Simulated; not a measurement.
This GeCl₂ structure is the end of a relaxation. The cell was found from a structure generator's guess, not taken from experiment.

Level of theory: DFT PBE+D3(BJ), scalar-relativistic, plane waves, PAW. Cutoff 420 eV, Γ-centred mesh, Gaussian smearing, no spin polarisation.

```
Ge Cl
1.0
     4.09295    0.00000    0.00000
    -0.54326    6.92688    0.00000
    -0.40610   -0.05761   11.89709
Ge Cl
4 8
Cartesian
  0.1552 5.1155 8.8546
  2.8011 1.7291 8.9902
  2.9884 1.7538 3.0425
  0.3425 5.1402 2.9069
  0.3579 0.8095 10.4490
  2.6080 3.8051 10.3439
  2.5982 6.0344 7.3966
  0.3488 3.0375 7.5011
  2.7857 6.0597 1.4480
  0.5356 3.0642 1.5531
  0.5454 0.8349 4.5005
  2.7947 3.8318 4.3960
```

Formation energies are uncorrected and refer to the elements' standard structures at the same level (Cl₂ as a molecule).

(1) Find its symmetry and describe it.

(2) How far does it lie from the elements in energy?

(3) Is it a metal?

Answers

(1) P-1 (No. 2). Conventional cell: a = 4.093 Å, b = 6.948 Å, c = 11.904 Å, α = 90.1°, β = 92.0°, γ = 94.5°. Around Ge on its first site lie 3 Cl at 2.39–2.57 Å; Ge on its second site has 3 Cl at 2.39–2.57 Å; Cl on its first site is surrounded by 1 Ge at 2.39 Å; Cl on its second site is surrounded by 2 Ge at 2.49–2.57 Å; 2 more sites not described.

(2) −0.908 eV/atom. A negative formation energy is needed for stability but isn't enough: competing phases decide.

(3) No, the gap on the 6×4×2 mesh is 2.75 eV.

The last run used a 6×4×2 mesh (in the run's order of axes) for its 12-atom cell and Gaussian smearing of 0.02 eV. Kohn–Sham gaps at this level usually fall short of measured ones. A later test with randomly moved atoms came back to the same energy, though modes that don't fit the test's cell weren't probed.

Wall times with 12 atoms in the input, where recorded: PBE+D3(BJ) single point, 3.4 s; PBE+D3(BJ) cell relaxation, 11 s. They ran on 4 threads of Intel Xeon 6975P-C (Granite Rapids). Launch command: `dft run input.yaml --threads 4 --pin off --max-ram 8192MiB --backend cpu --events-out ev --progress --plain --runs-dir out`. This isn't a like-for-like benchmark. The hosts were shared, and the program was a development build.
